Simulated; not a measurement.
An input:

```yaml
crystal:
  lattice:
    - [4.2696563184, 0.0, 0.0]
    - [-2.1348281592, 3.6976308372, 0.0]
    - [0.0, 0.0, 13.973056101]
  atoms:
    - { symbol: Sr, position: [0.0, 0.0, 0.0] }
    - { symbol: Sr, position: [1.0, 1.0, 0.5] }
    - { symbol: Sr, position: [0.3333333333, 0.6666666667, 0.25] }
    - { symbol: Sr, position: [0.6666666667, 0.3333333333, 0.75] }
hamiltonian:
  xc: pbe
  pseudopotentials:
    kind: paw
    paw:
      Sr: "pseudopotentials/Sr.paw"
basis:
  ecutwfc: 420
  fft_grid_basis: typed
kpoints:
  mp_grid: { grid: [11, 11, 3], shift: [0, 0, 0] }
magnetization:
  spin_polarized: false
scf:
  occupations: { method: fermi_dirac, width: 0.1 }
```

Terminal output

```
Engine: dft, x86_64-unknown-linux-gnu
Pseudopotentials: kind: paw
Pseudopotential: Sr, paw, valence charge 10, recommended cutoff 420 eV (normal) 
Functional definition: PBE
  parameter kappa = 0.804
  parameter beta = 0.06672455060314922
  exchange = pbe_x(kappa = kappa, mu = beta*pi^2/3)
  correlation = pbe_c(beta = beta)
Crystal: 4 atoms, lattice volume = 220.601 Å³
Basis set: ecut = 420 eV, 4325 PW (Γ)
Bands: 24, of which v1, the nominal top of the filled ones, is band 20 counted from 1 (19 counted from 0)
Symmetry: 24 space group operations
Space group: P63/mmc (ITA 194), of the structure as read, at distance tolerance 6.0e-5 Å
k-points: 32 of 363
Non-local potential: Sr, projectors of the file, l = 0: 3, l = 1: 2, l = 2: 2
PAW form: soft (Blöchl's): semilocal exchange-correlation on the pseudo side does not see the compensation charge
PAW one-centre angular grid: Sr, 110 points (default); XC on 64 Gauss nodes
Initial density: superposition of atomic densities (neutral atoms: chi_scale 0, normalization atom), corrected by the library's trained network
Initial wavefunctions: pseudopotential atomic-orbital guess
Functional: x = pbe(κ = 0.804, μ = 0.2195149727645171), c = pbe(β = 0.06672455060314922)
SCF iter   1: F=—  HF=-14176.965114 eV  |F-HF|=—  |Δ(HF+E_count)|=         —  Δρ=1.15e-3  dr2=6.33e-3  ethr=1.77e-3  ⟨swp⟩=10.4  Hψ=9311  notcnv=0
automatic band count: the SCF goes on with 28 bands, as 24 were too few: the levels above may hold too much charge
SCF iter   2: F=—  HF=-14176.966434 eV  |F-HF|=—  |Δ(HF+E_count)|=   1.32e-3  Δρ=7.96e-4  dr2=3.44e-3  ethr=1.58e-5  ⟨swp⟩=3.0  Hψ=1725  notcnv=0
SCF iter   3: F=—  HF=-14176.966125 eV  |F-HF|=—  |Δ(HF+E_count)|=   3.09e-4  Δρ=2.55e-4  dr2=2.84e-4  ethr=8.59e-6  ⟨swp⟩=1.1  Hψ=898  notcnv=0
SCF iter   4: F=—  HF=-14176.966062 eV  |F-HF|=—  |Δ(HF+E_count)|=   6.30e-5  Δρ=1.07e-4  dr2=1.42e-5  ethr=7.11e-7  ⟨swp⟩=1.5  Hψ=919  notcnv=0
SCF iter   5: F=—  HF=-14176.965813 eV  |F-HF|=—  |Δ(HF+E_count)|=   2.50e-4  Δρ=1.84e-5  dr2=8.44e-7  ethr=3.54e-8  ⟨swp⟩=3.2  Hψ=1717  notcnv=0
SCF iter   6: F=-14176.965813 eV  HF=-14176.965813 eV  |F-HF|=4.10e-8  |Δ(HF+E_count)|=   7.08e-8  Δρ=5.45e-6  dr2=9.79e-8  ethr=2.50e-10  ⟨swp⟩=3.0  Hψ=2221  notcnv=0
SCF 1 converged in 6 iterations: F = -14176.965813 eV  dr2 = 9.79e-8
SCF converged after 6 iterations
Free energy (F): -14176.965813 eV
Harris-Foulkes:  -14176.965813 eV  (|F-HF|=4.10e-8)
Internal energy: -14176.788011 eV  (E = F + TS)
E sigma→0 (E₀):  -14176.876912 eV
Entropy (-TS):   -0.177801 eV (-44.450 meV/atom)
Fermi energy:    5.032853 eV
--- Per-component energies (eV) ---
  E_band       = -545.787865
  E_kinetic    = 965.891158
  E_local      = -3086.878916  (includes V_loc(G=0)·N_el)
  E_nonlocal   = 811.386865
  E_hartree    = 781.825546
  E_xc         = -684.923046
  E_vxc        = -637.006911  (∫ρ·V_xc dr)
  E_paw        = -10778.861313  (= ΣΔE_a)
  E_vpaw       = -162.841887  (= ΣTr[D̂ρ^β])
  E_aug_tail   = -0.000005  (compensation charges beyond the density's cutoff)
  E_ewald      = -2185.228300
  E_smearing   = -0.177801  (= −TS)
  E_closure    = -0.000000  (closes the sum)
  Σ components = -14176.965813   (vs F -14176.965813, Δ=0.00e0)
```

Time and hardware: the run behind this (4 atoms in its input) needed 9.7 s of wall time on one thread (processor not recorded). The program was a development build.
